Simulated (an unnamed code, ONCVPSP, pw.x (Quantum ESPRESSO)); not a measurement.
**boron (B): does the ONCV potential hold in the solid?**

| Quantity | Value |
| --- | --- |
| Element | boron |
| Generator | ONCVPSP 4.0.1 |
| Type | optimised norm-conserving Vanderbilt (ONCV) |
| Functional | PBEsol |
| Relativity | scalar-relativistic |
| Frozen core | [He] |
| Valence charge | 3 |
| Reference configuration | 2s2 2p1 |
| Partial waves | 2s: rc 1.50 bohr, ncon 5, nbas 8, qcut 3.7 1/bohr, 2 projectors, debl 1 Ha; 2p: rc 2.70 bohr, ncon 4, nbas 8, qcut 5.8 1/bohr, 2 projectors, debl 0.8 Ha; d scattering state at 0.36 Ha: rc 2.65 bohr, ncon 4, nbas 8, qcut 3.2 1/bohr, 2 projectors, debl 3 Ha |
| Local potential | polynomial inside 1.05 bohr (lpopt 5, dvloc0 6 Ha) |
| Core correction | Teter function, fcfact 5.25, rcfact 1.4 |

Crystal test: diamond B in pw.x 7.5, no spin, 11³ k-points, Fermi–Dirac smearing 0.01 Ry, cutoffs 145/580 Ry. The reference is all-electron LAPW (unnamed code) with the same functional, mesh and smearing; V0 and B0 come from Birch–Murnaghan fits to the pressures at five volumes. Errors are pseudo minus all-electron; Δ is the rms difference of the E(V) curves that follow from these fits, minima aligned, over ±6 % about the mean V0. Mesh and smearing are coarse, so the numbers serve the comparison and aren't converged zero-temperature values; the lattice is a test structure that the element need not adopt.

All-electron: a0 = 4.033 Å (V0 = 8.20 Å³/atom), B0 = 182.1 GPa.

How far does the potential miss the all-electron equation of state?

mean pressure error (GPa): -12.16. The pressure does not cross zero within the volumes sampled, so no fit is given. The largest radius (2.70 bohr) exceeds half the bond length (1.65 bohr), so the spheres overlap, which is one possible source of error among others. This is a poor potential for the solid.

```tsv
V (Å³/atom)	P all-electron (GPa)	P pseudo (GPa)
7.786	10.30	-4.14
7.991	4.90	-8.29
8.196	0.07	-11.98
8.401	-4.24	-15.26
8.606	-8.09	-18.18
```

At the middle volume, how do free energy and pressure move when the wave cutoff is lowered (ecutrho kept at four times it)?

```csv
cutoff (Ry),shift of F (meV/atom),shift of P (GPa)
65,+43.7,+0.54
87,+37.5,-0.29
116,+11.4,-0.70
```

The 8 pw.x runs together took about 98 s on one core of a shared server CPU.
